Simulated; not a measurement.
# Structures of B3Au: which is lowest?

Plane-wave DFT with scalar-relativistic PAW potentials, cutoff 420 eV, Γ-centred meshes chosen by cell and gap, Gaussian smearing with energies taken to zero width. Every cell was relaxed (cell and atoms) in a run of its own, within the symmetry of its start. Functional: PBE.

Relaxed structures (starts from databases or built by putting these elements on another compound's sites):
A. I4/mmm, 4 atoms in the computed cell, a = 3.537 Å, c = 6.434 Å; sites (symmetry × multiplicity) B -4m2 × 4 + 4/mmm × 2, Au 4/mmm × 2; start: built
B. Fm-3m, 4 atoms in the computed cell, a = 5.467 Å; sites (symmetry × multiplicity) B -43m × 8 + m-3m × 4, Au m-3m × 4; start: built

Rank them by energy. Could pressure change the order?

| structure | group | E − E(lowest) (meV/atom) | V (Å³/atom) | gap on mesh (eV) |
| --- | --- | --- | --- | --- |
| A | I4/mmm | 0.0 | 10.06 | 0.00 |
| B | Fm-3m | 29.6 | 10.21 | 0.00 |

A is lowest, 30 meV/atom under B. The lowest is also the densest of these, so pressure wouldn't bring one of the others in at first order. Other structures may lie lower than all of these, and vibrations aren't counted.

Spin-orbit coupling is left out, which matters for the bands of heavy elements.

Timing: of two timed runs behind this (PBE cell relaxation; inputs of 4 atoms), the shorter took 14 s of wall time and the longer 75 s, on one thread of Arm Neoverse V2. Launch command: `dft run input.yaml --threads 1 --pin off --max-ram 2560MiB --backend cpu --events-out ev --progress --plain --runs-dir out`. The hosts were shared with other jobs. The program was a development build.
